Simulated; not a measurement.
## Co, dhcp: geometry optimisation

Level of theory: DFT, BLYP, plane waves (420 eV) with PAW, scalar-relativistic. (PAW data from PBE, frozen cores regenerated.)

k-point mesh 14×14×4, Fermi-Dirac smearing 0.1 eV, no spin polarisation. Cell and atoms relax.

Starting structure:

```
CELL_PARAMETERS angstrom
2.50188 0.00000 0.00000
-1.25094 2.16670 0.00000
0.00000 0.00000 8.17115
ATOMIC_POSITIONS crystal
Co 0.00000 0.00000 0.00000
Co 0.00000 0.00000 0.50000
Co 0.33333 0.66667 0.25000
Co 0.66667 0.33333 0.75000
```

Q: What cell does the relaxation end in?

A: P6_3/mmc with a = 2.485 Å, c = 8.089 Å (c/a = 3.255); 10.82 Å³ per atom against 11.07 at the start (-2.3 %).

Q: How much energy does the relaxation gain?

A: 4.0 meV per atom.

Spin polarisation is off here; a magnetic state may lie lower.

Time and hardware: the BLYP relaxation behind this (4 atoms in its input) took 25 s of wall time on 2 threads (processor not recorded). The program was a development build.
